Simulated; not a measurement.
# Wurtzite alloy of ZnO and CdO (24 of 48 Zn sites exchanged), 96 atoms

PAW, plane waves. PBEsol relaxation of cell lengths and atoms (angles held) at the single k point (¼, ¼, ¼) without its symmetry partners; single points on the relaxed atoms at the single k point (¼, ¼, ¼) without its symmetry partners, onto which points of the small cell's zone fold. Arrangement: random. No spin–orbit coupling unless named.

Relaxed structure:

```
Zn Cd O
1.0
    10.24226    0.00000    0.00000
     0.00000   11.83337    0.00000
     0.00000    0.00000   10.89073
Zn Cd O
24 24 48
Direct
  0.16656 0.08732 0.24726
  0.16545 0.08622 0.74854
  0.00575 0.32988 0.24885
  0.49726 0.08994 0.24498
  0.49900 0.09040 0.75355
  0.32903 0.32621 0.24423
  0.16595 0.57581 0.24885
  0.83888 0.09392 0.25755
  0.66987 0.32386 0.25423
  0.66432 0.33064 0.74353
  0.32760 0.84008 0.25445
  0.83723 0.57184 0.24528
  0.83241 0.57580 0.75420
  0.00595 0.16473 0.48964
  0.00977 0.16995 0.00788
  0.32622 0.16385 0.00229
  0.16790 0.41440 0.48545
  0.16567 0.41077 0.01282
  0.00134 0.65467 0.00554
  0.66661 0.16309 0.49570
  0.32335 0.66999 0.48929
  0.16160 0.92307 0.49587
  0.49111 0.92798 0.00732
  0.83886 0.92945 0.49416
  0.00309 0.33266 0.75183
  0.32961 0.32705 0.75463
  0.16549 0.57857 0.75220
  0.00438 0.82739 0.24938
  0.00030 0.82944 0.74342
  0.83553 0.09688 0.73731
  0.49707 0.58173 0.24925
  0.49488 0.58296 0.74080
  0.33406 0.84422 0.74158
  0.66609 0.84037 0.24025
  0.66802 0.84126 0.75497
  0.32896 0.16342 0.49734
  0.00475 0.66565 0.49223
  0.66716 0.15795 0.00089
  0.49709 0.41396 0.48900
  0.49874 0.40821 0.00445
  0.32243 0.67078 0.00635
  0.16738 0.92387 0.99871
  0.84080 0.40703 0.49722
  0.83434 0.41153 0.00377
  0.67511 0.67202 0.50121
  0.67020 0.67109 0.99305
  0.49644 0.91965 0.48953
  0.84581 0.92269 0.00020
  0.00361 0.16857 0.19139
  0.01906 0.16560 0.67030
  0.33076 0.16513 0.18729
  0.33245 0.15206 0.69658
  0.16807 0.41367 0.19458
  0.16934 0.41418 0.66542
  0.00116 0.64862 0.18907
  0.98494 0.65402 0.69048
  0.66933 0.16298 0.20140
  0.65044 0.17338 0.68064
  0.50195 0.39881 0.20683
  0.50668 0.40713 0.69025
  0.31679 0.67678 0.20718
  0.32544 0.67315 0.67150
  0.17597 0.92727 0.19819
  0.16190 0.93320 0.67837
  0.83498 0.40602 0.20652
  0.82149 0.41747 0.69883
  0.68233 0.65918 0.19495
  0.68049 0.66433 0.70382
  0.48234 0.92723 0.19142
  0.50531 0.93757 0.68848
  0.84171 0.93739 0.19952
  0.83531 0.92398 0.67540
  0.15544 0.07695 0.42735
  0.16451 0.09676 0.93210
  0.01654 0.32291 0.43006
  0.01454 0.32708 0.95188
  0.51025 0.09309 0.42452
  0.48280 0.08348 0.93788
  0.32020 0.33362 0.42376
  0.31745 0.32440 0.95537
  0.17733 0.57400 0.43021
  0.15571 0.56743 0.95261
  0.99902 0.84581 0.45060
  0.00653 0.81215 0.94727
  0.83620 0.09190 0.44216
  0.85579 0.09605 0.93778
  0.66851 0.31859 0.43389
  0.66722 0.32738 0.92400
  0.48904 0.59559 0.45048
  0.49403 0.58170 0.94352
  0.31486 0.83212 0.43762
  0.34592 0.84128 0.94138
  0.83513 0.57693 0.42402
  0.84601 0.58406 0.93513
  0.68358 0.84637 0.44112
  0.65406 0.85261 0.95822
```

(1) What are the mean bond lengths by pair (pairs within 1.2 times the sum of covalent radii, less contacts 15 % beyond the pair's median; cation–cation pairs of compounds aside; long ionic contacts are cut short by that bound)?

(2) What gap lies between the top filled and the lowest empty level in the single points?

Results:

(1) Cd–O 2.179 ± 0.018 Å (standard deviation, 96 bonds); O–Zn 1.985 ± 0.024 Å (standard deviation, 96 bonds).

(2) r²SCAN 1.47 eV (6.5 s on NVIDIA GB200). Away from Γ this isn't the crystal's band gap.
